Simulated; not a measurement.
**CuI: a single-point run**

Wanted: a converged single-point run for CuI, and a check of what comes out. The structure is shown as the input types it. The cell is built on a prototype (CsCl type) and needn't be the phase found in nature.

Computed with an electronic-structure code (density functional or hybrid calculation with the settings of its input, plane waves (as first typed), unless a step's input says otherwise).

1 further run of the same task is left out (it didn't finish).

### Step 1. The structure to begin with

Symmetry: Pm-3m, No. 221, cubic system. The conventional cell has a = 3.661 Å, b = 3.661 Å, c = 3.661 Å, α = 90.00°, β = 90.00°, γ = 90.00°. Around Cu (site symmetry m-3m) lie 8 I at 3.17 Å. Around I (site symmetry m-3m) lie 8 Cu at 3.17 Å.

As a file:

```cif
data_structure
_symmetry_space_group_name_H-M 'P 1'
_symmetry_Int_Tables_number 1
_cell_length_a 3.6614
_cell_length_b 3.6614
_cell_length_c 3.6614
_cell_angle_alpha 90.000
_cell_angle_beta 90.000
_cell_angle_gamma 90.000
_cell_volume 49.08
loop_
_atom_site_label
_atom_site_type_symbol
_atom_site_fract_x
_atom_site_fract_y
_atom_site_fract_z
_atom_site_occupancy
Cu1 Cu 0.00000 0.00000 0.00000 1
I1 I 0.50000 0.50000 0.50000 1
```

### Step 2. Running it

File input.yaml:

```yaml
crystal:
  lattice:
    - [3.6613896411, 0.0, 0.0]
    - [0.0, 3.6613896411, 0.0]
    - [0.0, 0.0, 3.6613896411]
  atoms:
    - { symbol: Cu, position: [0.0, 0.0, 0.0] }
    - { symbol: I, position: [0.5, 0.5, 0.5] }
kpoints:
  mp_grid: { grid: [6, 6, 6] }
hamiltonian:
  xc: pbe
scf:
  occupations: { method: fermi_dirac, width: 0.02 }
  n_extra_bands: 4
  mixing: { beta: 0.005 }
  max_iter: 54
output:
  forces: true
  stress: true
  eigenvalues: true
```

Run with:

```bash
$ dft run input.yaml --threads 4 --pin off --max-ram 3686MiB --backend cpu --events-out ev --progress --plain --runs-dir out
```

**Question.** How will this run end, and is anything wrong with its input?

The program finished normally. Convergence says nothing about whether the input makes sense.

Look at the input: scf.mixing.beta is 0.005. What could go wrong: mixing too weak. Here it converged all the same; such a setting changes the road, not the converged state.

The test: delete scf.mixing.beta (the default then holds).

Run times: of two timed runs behind this (inputs of 2 atoms), the shorter took 0.95 s of wall time and the longer 2.3 s, on 4 threads of Arm Neoverse N1. Among them: PBE single point, 0.95 s. The hosts were shared, so the times are rough. The program was a development build.
